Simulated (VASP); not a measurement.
Here is a VASP 6.6.1 calculation.

File INCAR:

```
SYSTEM = CdSe
ALGO     = Normal         ! electronic algorithm
DIPOL    = 0.5 0.5 0.500
EDIFF    = 1E-6           ! SCF threshold, eV
ENCUT    = 520            ! plane-wave cutoff, eV
GGA      = PE             ! functional
IDIPOL   = 3            
ISIF     = 2              ! what is computed and relaxed
ISMEAR   = 0              ! smearing method
IVDW     = 12             ! dispersion correction
LASPH    = .TRUE.         ! aspherical terms in the spheres
LCHARG   = .TRUE.         ! write CHGCAR
LDIPOL   = .TRUE.       
LELF     = .TRUE.         ! ELF
LREAL    = .FALSE.        ! projectors in reciprocal space
LVACPOTAV= .TRUE.       
LVHAR    = .TRUE.       
LWAVE    = .FALSE.        ! write WAVECAR
NBANDS   = 16             ! bands
NELM     = 100            ! most SCF steps
PREC     = Accurate       ! precision mode
SIGMA    = 0.02           ! smearing width, eV
```

Contents of KPOINTS:

```
k-points
0
G
  9 9 1
  0 0 0
```

POSCAR

```
CdSe
1.0
    4.4024657553      0.0000000000      0.0000000000
   -2.2012328777      3.8126471834      0.0000000000
    0.0000000000      0.0000000000     28.0000000000
Cd Se
1 1
Direct
    0.3333333333      0.6666666667      0.5061968857
    0.6666666667      0.3333333333      0.4938031143
```

Potentials or basis: VASP PAW PBE potentials, release 64 (Cd, Se).

Run with:

```sh
$ cat potpaw_PBE.64/Cd/POTCAR potpaw_PBE.64/Se/POTCAR > POTCAR
$ mpirun -np 1 vasp_std > vasp.out
```

(1) Predict the ionisation potential of the upper face.

(2) What does it give for the largest force?

(3) Predict the band gap on the k mesh.

Results:

(1) 5.28 eV.

(2) 0.019 eV/Å.

(3) 1.27 eV, direct.

Timing: the PBE+D3(BJ) single point behind this (2 atoms in its input) took 86 s of wall time on one MPI rank of Intel Xeon 6975P-C (Granite Rapids). The host was shared with other jobs, which can slow a run.
